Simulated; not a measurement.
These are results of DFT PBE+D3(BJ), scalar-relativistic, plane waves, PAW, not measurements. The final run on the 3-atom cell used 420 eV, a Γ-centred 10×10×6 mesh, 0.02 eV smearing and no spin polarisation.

The zero of energy is the elements' standard structures at the same level (O₂ as a molecule); no fitted shifts are applied. The references include grey tin.

Task: Propose a candidate for a trigonal semiconductor with formula SnO2, with a gap near 1.9 eV, a formation energy near −1.53 eV/atom and about 14 Å³ per atom, in a cell of 3 atoms.

Result: SnO2, space group P-3m1 (No. 164). Around Sn lie 6 O at 2.11 Å; around O lie 3 Sn at 2.11 Å.

```
Sn O
1.0
     3.21636    0.00000    0.00000
    -1.60818    2.78545    0.00000
     0.00000    0.00000    4.60033
Sn O
1 2
Direct
  0.00000 0.00000 0.00000
  0.33333 0.66667 0.78027
  0.66667 0.33333 0.21973
```

The volume per atom is 13.7 Å³, the density is 6.1 g/cm³ and the formation energy is −1.535 eV/atom. The gap on the 10×10×6 mesh of the 3-atom cell is 1.88 eV.

The structure comes from a generated guess, relaxed at this level; another structure or a mixture of phases may lie lower. Other answers may fit too; this one was computed.

Kohn–Sham gaps at this level usually fall short of measured ones. A later test with randomly moved atoms came back to the same energy, though modes that don't fit the test's cell weren't probed.

Wall time of the runs with 3 atoms in the input, where recorded: PBE+D3(BJ) single point, 4.1 s; PBE+D3(BJ) cell relaxation, 2.1 min. They ran on one thread of Intel Xeon at 2.5 GHz (Skylake/Cascade Lake). The times give a sense of scale, and aren't a controlled comparison. The hosts were shared, and the program was a development build.
